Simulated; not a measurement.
All numbers below come from an electronic-structure code, DFT PBE, scalar-relativistic, plane waves, PAW. Settings: cutoff 420 eV, Γ-centred meshes spaced at most about 0.3 Å⁻¹, and about 0.25 Å⁻¹ or finer for metals (2π included), Gaussian smearing. No spin polarisation.

Temperature and zero-point effects are left out.

Question: Order these relaxed structures of Sn3W by energy, lowest first, with the energy over the lowest of them.
A.

```
Sn W
1.0
     5.28084    0.00000    0.00000
     0.00000    5.28084    0.00000
     0.00000    0.00000    5.28084
Sn W
3 1
Direct
  0.50000 0.00000 0.00000
  0.00000 0.00000 0.50000
  0.00000 0.50000 0.00000
  0.00000 0.00000 0.00000
```

B.

```
Sn W
1.0
    -2.23009    2.23009    4.44066
     2.23009   -2.23009    4.44066
     2.23009    2.23009   -4.44066
Sn W
3 1
Direct
  0.50000 0.50000 0.00000
  0.25000 0.75000 0.50000
  0.75000 0.25000 0.50000
  0.00000 0.00000 0.00000
```

Answer: A (0 meV/atom), B (397 meV/atom). Forms: A ReO3 type, Pm-3m; B TiAl3 (D0_22) type, I4/mmm. Counting all near atoms (those within 1.25 times the shortest distance at each site): A has Sn 2, W 6; B has Sn 12, W 12. Both come from invented guesses. Even the lowest of the cells shown lies +0.41 eV/atom against the elements.

Spin–orbit coupling, which can matter for W, is left out. Cells relaxed within their symmetry can be saddle points. Some candidate types were left out of the draw beforehand, so a known form may be missing.
